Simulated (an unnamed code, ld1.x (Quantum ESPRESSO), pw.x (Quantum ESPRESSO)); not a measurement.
## iodine (I): does the ultrasoft potential hold in the solid?

```json
{
  "Element": "I",
  "Generator": "ld1.x (Quantum ESPRESSO) 7.5",
  "Type": "ultrasoft",
  "Functional": "PBE",
  "Relativity": "scalar-relativistic",
  "Frozen core": "[Kr] 4d10",
  "Valence charge": "7",
  "Reference configuration": "5s2 5p5",
  "Partial waves": "5s (bound): rcut 1.40, rcutus 1.90 bohr; 5s channel at 0.2 Ry: rcut 1.40, rcutus 1.90 bohr; 5p (bound): rcut 2.05, rcutus 2.35 bohr; 5p channel at 1.4 Ry: rcut 2.05, rcutus 2.35 bohr",
  "Local potential": "all-electron potential smoothed inside 1.95 bohr (lloc = -2)",
  "Core correction": "a·sin(br)/r model core, default radius (core density twice the valence density)",
  "Augmentation charge": "PSQ, inside the norm-conserving radii"
}
```

Atomic tests: cutoffs needed: 12 Ry and 18 Ry (the cutoffs (Ry, on a coarse ladder) from which the occupation-weighted sum of valence levels, in a spherical-Bessel basis at the reference potential, stays within 10 and 1 mRy of its value at 400 Ry); ghost test: no extra level below or beside the all-electron valence levels (s, p, d, f tested) (spherical-Bessel basis up to 400 Ry, 20 bohr box); configuration tests: test run stopped at test 6 of 7 (negative rho).

Crystal test: fcc I in pw.x 7.5, no spin, 11³ k-points, Fermi–Dirac smearing 0.01 Ry, cutoffs 40/320 Ry. The reference is all-electron LAPW (unnamed code) with the same functional, mesh and smearing; V0 and B0 come from Birch–Murnaghan fits to the pressures at five volumes. Errors are pseudo minus all-electron; Δ is the rms difference of the E(V) curves that follow from these fits, minima aligned, over ±6 % about the mean V0. Mesh and smearing are coarse, so the numbers serve the comparison and aren't converged zero-temperature values; the lattice is a test structure that the element need not adopt.

All-electron: a0 = 5.223 Å (V0 = 35.62 Å³/atom), B0 = 21.2 GPa.

Question: How far does the potential miss the all-electron equation of state?

Answer: mean pressure error (GPa): -4.58. The pressure does not cross zero within the volumes sampled, so no fit is given. This is a poor potential for the solid. Atomic configuration tests: test run stopped at test 6 of 7 (negative rho).

```tsv
V (Å³/atom)	P all-electron (GPa)	P pseudo (GPa)
33.908	1.20	-4.43
34.801	0.53	-4.53
35.693	-0.05	-4.56
36.585	-0.53	-4.57
37.478	-0.93	-4.57
```

Question: At the middle volume, how do free energy and pressure move when the wave cutoff is lowered (ecutrho held at 320 Ry)?

Answer:

```csv
cutoff (Ry),shift of F (meV/atom),shift of P (GPa)
18,+13.6,-0.08
24,+4.3,-0.04
32,+1.6,+0.01
```

The run at the middle volume (56 k-points, 6 iterations) took about 8 s on one core of a shared host (Neoverse-V1, 32 threads, 247 GiB, load 24).
